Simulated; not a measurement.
Formation energy of LuAg in the CsCl-type structure

Method: PBE, scalar-relativistic; no spin polarisation; PAW, 420 eV, 10×10×10 k-mesh, Gaussian smearing of 0.05 eV; PAW files: the program's generated set soft_2.

The start was a prototype's sites filled with these elements, not a measured cell.

It takes space group Pm-3m (No. 221, cubic). The conventional cell has a = 3.567 Å, b = 3.567 Å, c = 3.567 Å, α = 90.00°, β = 90.00°, γ = 90.00°. Lu (site symmetry m-3m) is surrounded by 8 Ag at 3.09 Å. Ag (site symmetry m-3m) is surrounded by 8 Lu at 3.09 Å. (Shells end 15 % past the nearest neighbour.)

The elements were computed in their standard states with the same datasets, cutoff and functional. Absolute energies hang on the potentials; compare differences alone.

Energy of the relaxed cell (2 atoms, smearing extrapolated to zero): -22323.629 eV. Elements, in eV/atom: Lu -14732.426, Ag -7590.556.

**Question.** What is the formation energy?

**Answer.** [-22323.629 − (1 × -14732.426 + 1 × -7590.556)] / 2 = -0.32 eV/atom, or -31 kJ per mole of atoms.

The value is for 0 K, without zero-point energy. A negative value shows stability against the elements alone, not against other compounds or structures.

No spin–orbit coupling, a notable omission for heavy elements.

The PBE single point behind this (2 atoms in its input) took 13 s of wall time on 2 threads of Arm Neoverse V1, with a peak memory of 0.4 GiB. The command was `dft run input.yaml --threads 2 --pin off --max-ram 2662MiB --backend cpu --events-out ev --progress --plain --runs-dir out`. The host was shared, and the program was a development build.
